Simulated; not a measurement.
## Charge transition levels of Ta started on a Zr site in cubic perovskite SrZrO3

Supercell of 40 atoms (a = 8.260 Å, b = 8.260 Å, c = 8.260 Å, α = 90.00°, β = 90.00°, γ = 90.00°), the single k point (¼, ¼, ¼) without its symmetry partners, the program with PAW and plane waves, without spin–orbit coupling. Each charge state was relaxed with PBEsol; other functionals are single points on PBEsol atoms; where several starts ran, each row takes the lowest. The valence top and gap of the host come from its small cell on a dense mesh, with the band extrema sought between the mesh points, lined up by the mean potential. Energies hold the monopole and alignment terms (assumed dielectric constant 30) and put the Fermi level at the host's valence top.

PBEsol (host gap 3.31 eV):

```tsv
charge	energy less that of q = +1 (eV)	moment (μB)	nearest atoms to the placed atom or the middle of the vacant sites (Å)
+1	0.000	0 (no spin)	O 2.01, O 2.02, O 2.02, O 2.02, O 2.02, O 2.02
0*	3.314	1.0	O 2.03, O 2.03, O 2.04, O 2.04, O 2.04, O 2.04
```

Problem. Where do the PBEsol transition levels lie? A level (q/q′) is [E(q′) − E(q)]/(q − q′).

Solution. Among the charges computed, from the valence top: (+1/0) at 3.31 eV (with a starred state), above the gap.

Problem. With a host gap of 4.90 eV, estimate where HSE06 puts the levels of the charges +1, 0.

Solution. Among the charges computed, from the valence top: (+1/0) at 4.51 eV.

HSE06 (host gap 4.90 eV):

| charge | energy less that of q = +1 (eV) | moment (μB) | nearest atoms to the placed atom or the middle of the vacant sites (Å) |
| --- | --- | --- | --- |
| +1 | 0.000 | 0 (no spin) | O 2.01, O 2.02, O 2.02, O 2.02, O 2.02, O 2.02 |
| 0 | 4.511 | 1.0 | O 2.03, O 2.03, O 2.04, O 2.04, O 2.04, O 2.04 |

Problem. By HSE06 the formation energies against the elements at the valence top are -3.31 eV (q = +1), 1.21 eV (q = 0). Which of these states is stable with the Fermi level 3.68 eV above the valence top?

Solution. E(q) + q·E_F gives 0.37 eV (q = +1), 1.21 eV (q = 0), so q = +1 (charges beyond the list could lie lower).

* the charge sits partly or wholly in a band of the host, so this cell can't place a level with this state, and a match or miss with it says little.

A level within a few tenths of an eV of an edge may be shallow, or near the edge only because that functional's gap is too small. A cell of this size at one k point can't place a shallow carrier.

Semilocal functionals tend to spread a hole or an electron that a hybrid traps, and a hybrid on PBEsol atoms lacks the distortion that traps it.

The ideal cubic host may itself distort around the defect, which enters these energies.

By PBEsol the host's top filled band at this k point lies 0.17 eV below the valence top and its lowest empty band 0.68 eV above the conduction edge. A charge in those bands shifts the levels by as much, and the point-charge term doesn't apply to it.

A level outside the gap means that one of its two charge states isn't stable for a Fermi level in the gap, in this cell.

Tantalum on the zirconium site acts as a donor. It has one more valence electron than zirconium, and giving it up leaves Ta⁵⁺ with an empty d shell, the +1 state. HSE06 favours this state over the neutral one for Fermi levels up to 4.51 eV, which is high in the gap.

The extra electron of the neutral cell should enter t2g states that are π-antibonding with oxygen. Ta⁵⁺ attracts d electrons more strongly than Zr⁴⁺, so a Ta 5d state can probably drop below the Zr 4d conduction band, which would account for the HSE06 level. The slightly longer Ta–O distances in the neutral cell fit some antibonding occupation on Ta, but neither they nor the moment of 1.0 μB show how far the electron is localised. The donor character is therefore better supported than a deep, small-polaron-like Ta⁴⁺ centre. Whether tantalum would make the material n-type remains open, since compensating acceptors such as strontium vacancies were not computed.

Wall time of the runs: PBEsol single point (7 runs), 0.3 to 4 s each on 2 to 8 threads, plus one NVIDIA GB200 or GB300 GPU for 4 of the runs; HSE06 single point (9 runs), 3.9 s to 3.8 min each on 2 to 8 threads, plus one NVIDIA GB200 or GB300 GPU for 5 of the runs; PBEsol relaxation (2 runs, 40 atoms), 7.6 s to 2.1 min each on 7 to 8 threads, plus one NVIDIA GB300 GPU for one of the runs. They ran on 2 to 8 threads of Arm Neoverse V2 (where recorded), plus one NVIDIA GB200 or GB300 GPU for 10 of the runs. Launch command of the longest: `dft run in.yaml --threads 7 --pin off --max-ram 13300MiB --runs-dir r --events-out ev --progress --plain`. The times give a sense of scale, and aren't a controlled comparison. Some machines were shared with other jobs. The program was a development build.
